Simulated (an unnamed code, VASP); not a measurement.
# Cd8SeS7 in two plane-wave programs

One calculation is typed for both programs; each brings its own data sets. How far apart do they land? The cell is taken from a series of runs on this material, whose earlier steps may have relaxed, scaled, displaced or heated it; both programs get it as it stands.

Calculated with the unnamed code; plane waves, with VASP 6.6.1 beside it; PBEsol.

## (1) The starting structure

The structure is trigonal, space group P3m1 (No. 156). Conventional cell: a = 8.315 Å, b = 8.315 Å, c = 6.745 Å, α = 90.00°, β = 90.00°, γ = 120.00°. Nearest to Cd lie 3 S at 2.54 Å and 1 Se at 2.54 Å. Nearest to Cd lie 4 S at 2.54 Å. Cd has 4 S at 2.54 Å nearest. Se has 4 Cd at 2.54 Å nearest. Nearest to S lie 4 Cd at 2.54 Å. Farther neighbours and most contacts between anions are not listed.

Coordinates:

```xyz
16
Lattice="8.3147 0.0000 0.0000 -4.1574 7.2008 0.0000 0.0000 0.0000 6.7447" Properties=species:S:1:pos:R:3 pbc="T T T"
Cd    0.0000    2.4003    0.0000
Cd    2.0787    1.2001    3.3723
Cd   -2.0787    6.0006    0.0000
Cd    0.0000    4.8005    3.3723
Cd    4.1574    2.4003    0.0000
Cd    6.2361    1.2001    3.3723
Cd    2.0787    6.0006    0.0000
Cd    4.1574    4.8005    3.3723
Se    2.0787    1.2001    0.8320
S     0.0000    2.4003    4.2043
S     0.0000    4.8005    0.8320
S    -2.0787    6.0006    4.2043
S     6.2361    1.2001    0.8320
S     4.1574    2.4003    4.2043
S     4.1574    4.8005    0.8320
S     2.0787    6.0006    4.2043
```

## (2) VASP: relaxation of cell and atoms, PBEsol

The relaxed volume is the usual yardstick between codes: in a stiff, nearly cubic crystal its relative difference is about their pressure difference at one cell divided by the bulk modulus.

Lines of VASP's logs that name or quote its potential files are left out.

Input file INCAR:

```
SYSTEM = Cd8SeS7
PREC = Accurate
ENCUT = 500
EDIFF = 1E-07
NELM = 120
ISMEAR = -1
SIGMA = 0.02
LREAL = .FALSE.
ALGO = Normal
GGA = PS
NBANDS = 89
LORBIT = 11
LWAVE = .FALSE.
LCHARG = .FALSE.
ISIF = 3
IBRION = 2
NSW = 80
EDIFFG = -0.005
LASPH = .TRUE.
GGA_COMPAT = .FALSE.
NELMIN = 4
EFERMI = MIDGAP
KPAR = 4
```

Input file POSCAR:

```
Cd8SeS7
1.0
    8.3147403500      0.0000000000      0.0000000000
   -4.1573701800      7.2007763700      0.0000000000
    0.0000000000      0.0000000000      6.7446697000
Cd Se S
8 1 7
Direct
    0.1666666633      0.3333333367      0.0000000000
    0.3333333300      0.1666666700      0.5000000000
    0.1666666633      0.8333333367      0.0000000000
    0.3333333300      0.6666666700      0.5000000000
    0.6666666633      0.3333333367      0.0000000000
    0.8333333300      0.1666666700      0.5000000000
    0.6666666633      0.8333333367      0.0000000000
    0.8333333300      0.6666666700      0.5000000000
    0.3333333300      0.1666666700      0.1233530400
    0.1666666633      0.3333333367      0.6233530400
    0.3333333300      0.6666666700      0.1233530400
    0.1666666633      0.8333333367      0.6233530400
    0.8333333300      0.1666666700      0.1233530400
    0.6666666633      0.3333333367      0.6233530400
    0.8333333300      0.6666666700      0.1233530400
    0.6666666633      0.8333333367      0.6233530400
```

Input file KPOINTS:

```
Automatic mesh
0
Gamma
4 4 4
0 0 0
```

Potentials, in the order of the species: Cd, Se and S (PBE family, release 64).

Command:

```console
mpirun -np 4 vasp_std
```

Numbers of over 12 decimals in the logs are rounded to 6 here.

Log:

```text
[banner, memory and clock lines left out]
running    4 mpi-ranks, on    1 nodes
 distrk:  each k-point on    1 cores,    4 groups
 distr:  one band on    1 cores,    1 groups

 POSCAR found type information on POSCAR CdSeS
 POSCAR found :  3 types and      16 ions
|                                                                             |
|               ----> ADVICE to this user running VASP <----                  |
|                                                                             |
|     You enforced a specific xc type in the INCAR file but a different       |
|     [... a line on the potential file left out ...]
|     I HOPE YOU KNOW WHAT YOU ARE DOING!                                     |
|                                                                             |

 LDA part: xc-table for (Slater+PW92), standard interpolation
 POSCAR, INCAR and KPOINTS ok, starting setup
 FFT: planning ... GRIDC
 FFT: planning ... GRID_SOFT
 FFT: planning ... GRID
 WAVECAR not read
 entering main loop
       N       E                     dE             d eps       ncg     rms          rms(c)
DAV:   1     0.103770055096E+04    0.10377E+04   -0.67715E+04  2322   0.144E+03
DAV:   2     0.188493078262E+02   -0.10189E+04   -0.97744E+03  2543   0.367E+02
DAV:   3    -0.561567194358E+02   -0.75006E+02   -0.74285E+02  2690   0.954E+01
DAV:   4    -0.576187436953E+02   -0.14620E+01   -0.14564E+01  2596   0.122E+01
DAV:   5    -0.576485485788E+02   -0.29805E-01   -0.29793E-01  2596   0.167E+00    0.213E+01
DAV:   6    -0.538583715876E+02    0.37902E+01   -0.87489E+00  2760   0.171E+01    0.167E+01
DAV:   7    -0.538063422242E+02    0.52029E-01   -0.33846E+00  2538   0.543E+00    0.732E+00
DAV:   8    -0.537712053535E+02    0.35137E-01   -0.57652E-01  2634   0.410E+00    0.111E+00
DAV:   9    -0.537602391359E+02    0.10966E-01   -0.10155E-01  2724   0.212E+00    0.297E-01
DAV:  10    -0.537603634601E+02   -0.12432E-03   -0.57621E-03  2555   0.384E-01    0.194E-01
DAV:  11    -0.537604558004E+02   -0.92340E-04   -0.42336E-04  2636   0.685E-02    0.155E-01
DAV:  12    -0.537607610373E+02   -0.30524E-03   -0.37254E-04  2498   0.690E-02    0.937E-02
DAV:  13    -0.537607334981E+02    0.27539E-04   -0.31399E-04  2588   0.518E-02    0.518E-02
DAV:  14    -0.537607333024E+02    0.19566E-06   -0.41646E-05  2572   0.214E-02    0.252E-02
DAV:  15    -0.537607316861E+02    0.16163E-05   -0.36448E-06  2780   0.795E-03    0.847E-03
DAV:  16    -0.537607321343E+02   -0.44815E-06   -0.39913E-06  2508   0.795E-03    0.127E-03
DAV:  17    -0.537607321144E+02    0.19840E-07   -0.40660E-07  2204   0.286E-03
   1 F= -.53760732E+02 E0= -.53760732E+02  d E =-.537607E+02
[... from here on, the cycles between the ionic steps are left out ...]
   2 F= -.53819707E+02 E0= -.53819707E+02  d E =-.589752E-01
  11 F= -.53856103E+02 E0= -.53856103E+02  d E =-.621703E-03
  12 F= -.53856384E+02 E0= -.53856384E+02  d E =-.280341E-03
  13 F= -.53856436E+02 E0= -.53856436E+02  d E =-.332887E-03
  14 F= -.53856617E+02 E0= -.53856617E+02  d E =-.180846E-03
  15 F= -.53856814E+02 E0= -.53856814E+02  d E =-.377908E-03
  16 F= -.53856824E+02 E0= -.53856824E+02  d E =-.388033E-03
  17 F= -.53856861E+02 E0= -.53856861E+02  d E =-.361080E-04
  18 F= -.53856876E+02 E0= -.53856876E+02  d E =-.519773E-04
  19 F= -.53856879E+02 E0= -.53856879E+02  d E =-.542098E-04
 curvature:  -4.33 expect dE=-0.642E-04 dE for cont linesearch -0.858E-10
 trial: gam= 0.22386 g(F)=  0.120E-04 g(S)=  0.287E-05 ort = 0.617E-07 (trialstep = 0.118E+01)
 search vector abs. value=  0.245E-04
 bond charge predicted
       N       E                     dE             d eps       ncg     rms          rms(c)
DAV:   1    -0.538569041234E+02   -0.25421E-04   -0.14054E-02  2316   0.388E-01    0.383E-02
DAV:   2    -0.538568910129E+02    0.13111E-04   -0.13881E-04  2625   0.544E-02    0.142E-02
DAV:   3    -0.538568889708E+02    0.20421E-05   -0.69849E-06  2620   0.118E-02    0.110E-02
DAV:   4    -0.538568895119E+02   -0.54113E-06   -0.89401E-07  2610   0.396E-03    0.326E-03
DAV:   5    -0.538568899322E+02   -0.42030E-06   -0.18266E-07  1488   0.245E-03    0.137E-03
DAV:   6    -0.538568900785E+02   -0.14632E-06   -0.46112E-08  1284   0.106E-03    0.735E-04
DAV:   7    -0.538568900744E+02    0.41309E-08   -0.93540E-09  1219   0.483E-04
  20 F= -.53856890E+02 E0= -.53856890E+02  d E =-.114487E-04
 trial-energy change:   -0.000011  1 .order   -0.000012   -0.000017   -0.000006
 step:   2.5383(harm=  1.8418)  dis= 0.00179  next Energy=   -53.856893 (dE=-0.144E-04)
 reached required accuracy - stopping structural energy minimisation
```

Parts of OUTCAR (step 2):

```text
ion  position               nearest neighbor table
   1  0.167  0.333  0.000-  13 2.54  11 2.54   9 2.54  10 2.54
   2  0.333  0.167  0.500-  14 2.54  12 2.54  10 2.54   9 2.54
   3  0.167  0.833  0.000-  15 2.54   9 2.54  11 2.54  12 2.54
   4  0.333  0.667  0.500-  16 2.54  10 2.54  12 2.54  11 2.54
   5  0.667  0.333  0.000-   9 2.54  15 2.54  13 2.54  14 2.54
   6  0.833  0.167  0.500-  10 2.54  16 2.54  14 2.54  13 2.54
   7  0.667  0.833  0.000-  11 2.54  13 2.54  15 2.54  16 2.54
   8  0.833  0.667  0.500-  12 2.54  14 2.54  16 2.54  15 2.54
   9  0.333  0.167  0.123-   5 2.54   3 2.54   1 2.54   2 2.54
  10  0.167  0.333  0.623-   6 2.54   4 2.54   2 2.54   1 2.54
  11  0.333  0.667  0.123-   7 2.54   1 2.54   3 2.54   4 2.54
  12  0.167  0.833  0.623-   8 2.54   2 2.54   4 2.54   3 2.54
  13  0.833  0.167  0.123-   1 2.54   7 2.54   5 2.54   6 2.54
  14  0.667  0.333  0.623-   2 2.54   8 2.54   6 2.54   5 2.54
  15  0.833  0.667  0.123-   3 2.54   5 2.54   7 2.54   8 2.54
  16  0.667  0.833  0.623-   4 2.54   6 2.54   8 2.54   7 2.54

  LATTYP: Found a hexagonal cell.
 ALAT       =     8.3147403500
 C/A-ratio  =     0.8111702129

 Subroutine GETGRP returns: Found  6 space group operations
 (whereof  2 operations were pure point group operations)

The static configuration has the point symmetry C_1h.
 The point group associated with its full space group is C_3v.

 Found     13 irreducible k-points:

   k-points           NKPTS =     13   k-points in BZ     NKDIM =     13   number of bands    NBANDS=     89

   dimension x,y,z NGX =    64 NGY =   64 NGZ =   50
   dimension x,y,z NGXF=   128 NGYF=  128 NGZF=  100

   ENCUT  =  500.0 eV  36.75 Ry    6.06 a.u.  15.16 15.16 12.30*2*pi/ulx,y,z

   NELECT =     144.0000    total number of electrons

 k-points in reciprocal lattice and weights: Automatic mesh
   0.00000000  0.00000000  0.00000000       0.016
   0.25000000  0.00000000  0.00000000       0.094
   0.50000000  0.00000000  0.00000000       0.047
   0.25000000  0.25000000  0.00000000       0.094
   0.00000000  0.00000000  0.25000000       0.031
   0.25000000  0.00000000  0.25000000       0.094
   0.00000000  0.25000000  0.25000000       0.094
   0.50000000  0.00000000  0.25000000       0.094
   0.25000000  0.25000000  0.25000000       0.188
   0.00000000  0.00000000  0.50000000       0.016
   0.25000000  0.00000000  0.50000000       0.094
   0.50000000  0.00000000  0.50000000       0.047
   0.25000000  0.25000000  0.50000000       0.094

 average (electrostatic) potential at core
       1 -39.2687       2 -39.2977       3 -39.2687       4 -39.3047       5 -39.2687
       6 -39.3047       7 -39.3095       8 -39.3047       9 -55.7814      10 -89.4131
      11 -89.4069      12 -89.4131      13 -89.4069      14 -89.4131      15 -89.4069
      16 -89.4333

 E-fermi :   1.6506

 k-point     1 :       0.0000    0.0000    0.0000
  band No.  band energies     occupation
    ...
     68       0.4590      2.00000
     69       0.4590      2.00000
     70       1.0882      2.00000
     71       1.1592      2.00000
     72       1.1592      2.00000
     73       2.1419      0.00000
     74       3.7305      0.00000
     75       4.6514      0.00000
     76       4.7005      0.00000
     77       4.7005      0.00000
    ...

 k-point     2 :       0.2500    0.0000    0.0000
  band No.  band energies     occupation
    ...
     68       0.1726      2.00000
     69       0.3083      2.00000
     70       0.4896      2.00000
     71       0.9769      2.00000
     72       1.0474      2.00000
     73       2.9815      0.00000
     74       4.3245      0.00000
     75       4.5523      0.00000
     76       4.8981      0.00000
     77       5.0554      0.00000
    ...

 k-point     3 :       0.5000    0.0000    0.0000
  band No.  band energies     occupation
    ...
     68      -0.0756      2.00000
     69       0.5736      2.00000
     70       0.6790      2.00000
     71       0.6841      2.00000
     72       0.8403      2.00000
     73       3.9491      0.00000
     74       3.9888      0.00000
     75       4.9570      0.00000
     76       4.9923      0.00000
     77       5.4475      0.00000
    ...

  Total        0.0069408      0.0069408      0.0017751     -0.0000000      0.0000000      0.0000000
  in kB        0.0275047      0.0275047      0.0070341     -0.0000000      0.0000000      0.0000000
  external PRESSURE =       0.0206812 kB  Pullay stress =       0.0000000 kB

  energy-cutoff  :      500.00
  volume of cell :      404.31
      direct lattice vectors                 reciprocal lattice vectors
     8.308227931  0.000000000 -0.000000000     0.120362610  0.069491385  0.000000000
    -4.154113970  7.195136449 -0.000000000    -0.000000000  0.138982771  0.000000000
     0.000000000 -0.000000000  6.763384781     0.000000000  0.000000000  0.147854962

 POSITION                                       TOTAL-FORCE (eV/Angst)
 -----------------------------------------------------------------------------------
     -0.05593      2.43067      6.74395        -0.001396      0.000806      0.000492
      2.07706      1.19919      3.49508        -0.000000     -0.000000      0.001692
     -2.07706      5.93136      6.74395         0.000000     -0.001612      0.000492
      0.00431      4.79925      3.36756         0.002525      0.001458      0.001876
      4.21005      2.43067      6.74395         0.001396      0.000806      0.000492
      6.23117      1.19421      3.36756         0.000000     -0.002916      0.001876
      2.07706      5.99595      6.74265        -0.000000     -0.000000     -0.004654
      4.14980      4.79925      3.36756        -0.002525      0.001458      0.001876
      2.07706      1.19919      0.85952        -0.000000     -0.000000     -0.001261
     -0.02259      2.41142      4.21491        -0.000660      0.000381     -0.000597
      0.01104      4.80313      0.83327         0.001435      0.000828      0.000173
     -2.07706      5.96986      4.21491         0.000000     -0.000763     -0.000597
      6.23117      1.18644      0.83327         0.000000     -0.001657      0.000173
      4.17671      2.41142      4.21491         0.000660      0.000381     -0.000597
      4.14307      4.80313      0.83327        -0.001435      0.000828      0.000173
      2.07706      5.99595      4.20501        -0.000000     -0.000000     -0.001608
 -----------------------------------------------------------------------------------
    total drift:                                0.000034     -0.000000     -0.001218

  FREE ENERGIE OF THE ION-ELECTRON SYSTEM (eV)
  ---------------------------------------------------
  free  energy   TOTEN  =       -53.8568900744 eV

  energy  without entropy=      -53.8568900744  energy(sigma->0) =      -53.85689007

 reached required accuracy - stopping structural energy minimisation

 total charge
# of ion       s       p       d       tot
------------------------------------------
    1        0.436   0.333   9.558  10.327
    2        0.433   0.325   9.558  10.316
    3        0.436   0.333   9.558  10.327
    4        0.428   0.324   9.560  10.312
    5        0.436   0.333   9.558  10.327
    6        0.428   0.324   9.560  10.312
    7        0.427   0.323   9.560  10.310
    8        0.428   0.324   9.560  10.312
    9        1.443   2.395   0.023   3.862
   10        1.318   2.372   0.000   3.690
   11        1.318   2.374   0.000   3.692
   12        1.318   2.372   0.000   3.690
   13        1.318   2.374   0.000   3.692
   14        1.318   2.372   0.000   3.690
   15        1.318   2.374   0.000   3.692
   16        1.318   2.370   0.000   3.688
--------------------------------------------------
tot         14.123  21.620  76.495 112.237

[... 3 further parts left out ...]
```

CONTCAR:

```
Cd8SeS7
   1.00000000000000
     8.3082279305160043    0.0000000000046854   -0.0000000000000000
    -4.1541139702500276    7.1951364492819430   -0.0000000000000000
     0.0000000000000000   -0.0000000000000000    6.7633847807642367
  Cd              Se              S
     8     1     7
Direct
     0.1621786299858599    0.3378213700141365    0.9971271138809084
     0.3333333300000021    0.1666666699999979    0.5167645366810776
     0.1621786299858581    0.8243572700717242    0.9971271138809084
     0.3340250492266477    0.6670125296133206    0.4979110203755081
     0.6756427299282793    0.3378213700141418    0.9971271138809084
     0.8329874703866794    0.1659749507733521    0.4979110203755081
     0.6666666632999991    0.8333333367000009    0.9969349577139557
     0.8329874703866792    0.6670125296133211    0.4979110203755081
     0.3333333300000021    0.1666666699999979    0.1270842584573667
     0.1648539040929894    0.3351460959070103    0.6231954466371590
     0.3351056484519649    0.6675528292259794    0.1232025501579047
     0.1648539040929893    0.8297078182859816    0.6231954466371590
     0.8324471707740206    0.1648943515480351    0.1232025501579047
     0.6702921817140188    0.3351460959070108    0.6231954466371590
     0.8324471707740208    0.6675528292259794    0.1232025501579047
     0.6666666632999991    0.8333333367000009    0.6217321739931423
```

The run keeps the 6 symmetry operations of its start, so it cannot find a distortion of lower symmetry.

(Part 1 of 2 ends here.)

[Lines on the potential files, build, host, timing and source positions are cut from VASP's logs without a mark.]

[Logs are printed without paths, hosts, clocks, repeated set-up lines and the standing remarks that a program may print on its own settings, such as how far it seeks lower states.]

[Hosts, paths, dates, database ids (printed as entryN), source tags and the programs' standing remarks are cut or masked in the printed files.]

[VASP runs that did not converge can be left out without a line of their own.]
